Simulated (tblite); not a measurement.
## ZnCdS₂: one setting at a time in tblite

Simulated with tblite 0.8.0. This is a test of settings. The cell was built from a prototype and was relaxed with r2SCAN in plane waves (unnamed code). It may be hypothetical. All runs are without spin polarisation.

It is tetragonal, P-4m2 (No. 115); conventional cell a = 3.957 Å, c = 5.700 Å, 22.32 Å³ an atom. Zn is surrounded by 4 S at 2.35 Å; S is surrounded by 2 Zn at 2.35 Å and 2 Cd at 2.53 Å; Cd is surrounded by 4 S at 2.53 Å.

The base run uses GFN1-xTB on a cluster of 72 atoms.

```python
import json
from ase import Atoms
from ase.build import make_supercell
from ase.units import Bohr, GPa, Hartree
from tblite.interface import Calculator

atoms = Atoms(['Zn', 'S', 'Cd', 'S'],
              cell=[[3.95733627, 0.0, 0.0], [0.0, 3.95733627, 0.0], [0.0, 0.0, 5.7001262]],
              scaled_positions=[[0.0, 0.0, 0.0], [0.0, 0.5, 0.224031029], [0.5, 0.5, 0.5], [0.5, 0.0, 0.775968971]],
              pbc=True)
cluster = make_supercell(atoms, [[3, 0, 0], [0, 3, 0], [0, 0, 2]])
calc = Calculator('GFN1-xTB', cluster.numbers, cluster.positions / Bohr, lattice=cluster.cell[:] / Bohr, periodic=cluster.pbc)
calc.set('temperature', 0.02 / Hartree)
calc.set('max-iter', 150)
res = calc.singlepoint()
levels = res.get('orbital-energies') * Hartree
nv = round(res.get('orbital-occupations').sum() / 2)
cells = len(cluster) // len(atoms)
out = {'energy_per_cell': res.get('energy') * Hartree / cells, 'homo': levels[nv - 1], 'lumo': levels[nv],
       'stress': (-res.get('virial') * Hartree / cluster.get_volume() / GPa).tolist(), 'charges': res.get('charges')[:len(atoms)].tolist(), 'electrons': 2 * nv / cells}
json.dump(out, open('results.json', 'w'))
for key, value in out.items():
    print(key, value)
```

Command: `python run.py`. It took 3.4 s on 1 thread of Arm Neoverse V2, on a shared host, peak memory 0.12 GiB.

It converged with no gap at the points read and a pressure of 5.77 GPa (positive in compression). xTB was fitted to molecules, so gaps, charges and pressures of solids can be far off.

Each further run moved one setting: mixer-damping (damping of the charge mixer); temperature (electronic temperature in eV); method (Hamiltonian); cluster (size of the cluster in conventional cells). Changes are from the base run, which isn't itself converged in every setting; energies of another Hamiltonian, functional, basis or charge aren't compared, and those at a high electronic temperature are mostly its entropy term.

```tsv
setting	how it ended	gap change (eV)	energy change (meV/atom)	pressure change (GPa)	time (s)
mixer-damping = 0.7	converged	0.00	0.0	0.00	3.4
temperature = 0.3	converged	0.00	-29.8	0.03	3.2
method = IPEA1-xTB	converged	1.48	–	-8.59	2.2
mixer-damping = 1.0 (poor on purpose)	converged	0.00	0.0	0.00	3.7
cluster = 1x1x1 (poor on purpose)	converged	0.00	1797.2	18.80	0.71
```

mixer-damping = 0.7 changes nothing that matters here. mixer-damping = 1.0 changes nothing that matters here.

The runs are scalar-relativistic, without spin-orbit coupling.
